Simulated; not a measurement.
Recipe of this trial structure of Cd₆Te: species swapped into a database cell of MoCl6 (P-31m, No. 162), with Te on the Mo sites and Cd on the Cl sites. Lengths were set from tabulated atomic sizes, so they are only a guess.

```cif
data_structure
_symmetry_space_group_name_H-M 'P 1'
_symmetry_Int_Tables_number 1
_cell_length_a 6.0431
_cell_length_b 6.0431
_cell_length_c 5.5463
_cell_angle_alpha 90.000
_cell_angle_beta 90.000
_cell_angle_gamma 120.000
_cell_volume 175.41
loop_
_atom_site_label
_atom_site_type_symbol
_atom_site_fract_x
_atom_site_fract_y
_atom_site_fract_z
_atom_site_occupancy
Cd1 Cd 0.30361 0.30361 0.26629 1
Cd2 Cd 0.00000 0.69639 0.26629 1
Cd3 Cd 0.69639 0.00000 0.26629 1
Cd4 Cd 0.00000 0.30361 0.73371 1
Cd5 Cd 0.30361 0.00000 0.73371 1
Cd6 Cd 0.69639 0.69639 0.73371 1
Te1 Te 0.00000 0.00000 0.50000 1
```

These are results of DFT PBE, scalar-relativistic, plane waves, PAW, not measurements. Cutoff 420 eV, Gaussian smearing, Γ-centred meshes. Cell and atoms relax first on a coarse mesh, the cell is then made exact in the group found at 0.06 to 0.08 Å, and last on a converged mesh; the steps can't lower the symmetry of their start. No spin polarisation.

A guess keeps its type if space group and coordination stay and the shape of the cell changes little (axis ratios within about 15 %, angles within 6°); the volume may change.

Question: Will the relaxed cell still be of the starting type?

Answer: It doesn't keep its type. The symmetry stays P-31m (No. 162). The volume per atom grows by 9.3 %, from 25.1 to 27.4 Å³. The shortest distance goes from 2.25 Å (Cd–Te) to 3.01 Å (Cd–Cd). The ratio c/a of the conventional cell changes by a factor of 1.62. Counting neighbours within 15 % of an atom's shortest distance, the start has Cd 1, Te 6 and the end Cd 10, Te 6. In detail, at the end around Cd lie 9 Cd at 3.01–3.38 Å and 1 Te at 3.12 Å; Te is surrounded by 6 Cd at 3.12 Å.

```cif
data_structure
_symmetry_space_group_name_H-M 'P 1'
_symmetry_Int_Tables_number 1
_cell_length_a 5.3034
_cell_length_b 5.3034
_cell_length_c 7.8738
_cell_angle_alpha 90.000
_cell_angle_beta 90.000
_cell_angle_gamma 120.000
_cell_volume 191.79
loop_
_atom_site_label
_atom_site_type_symbol
_atom_site_fract_x
_atom_site_fract_y
_atom_site_fract_z
_atom_site_occupancy
Cd1 Cd 0.34574 0.34574 0.18006 1
Cd2 Cd 0.00000 0.65426 0.18006 1
Cd3 Cd 0.65426 0.00000 0.18006 1
Cd4 Cd 0.00000 0.34574 0.81994 1
Cd5 Cd 0.34574 0.00000 0.81994 1
Cd6 Cd 0.65426 0.65426 0.81994 1
Te1 Te 0.00000 0.00000 0.50000 1
```

Energies over the elements count from the elements' standard structures at the same level, with no fitted energy shifts.

Question: At what energy does it end?

Answer: −0.01 eV/atom. The formation energy is too near zero to say whether this cell lies below the elements.

The last run used a 6×6×6 mesh for its 7-atom cell and Gaussian smearing of 0.10 eV. For metals, differences of a few meV/atom aren't resolved. These runs have no spin–orbit coupling, which can matter for Te. The reference form of Te is held partly by dispersion forces, which this level lacks. A structure relaxed within its symmetry needn't be a true minimum. Another cell of the same search, in P4/mmm, lies 15 meV/atom lower, so this cell isn't the stable form at this level.

Cost: 3 of the runs behind this (PBE cell relaxation; inputs of 7 atoms) took 73 s to 6.8 min of wall time each, on one thread of Intel Xeon Platinum 8175M (Skylake/Cascade Lake). Launch command: `dft run input.yaml --threads 1 --pin off --max-ram 2560MiB --backend cpu --events-out ev --progress --plain --runs-dir out`. The hosts were shared with other jobs. The program was a development build.
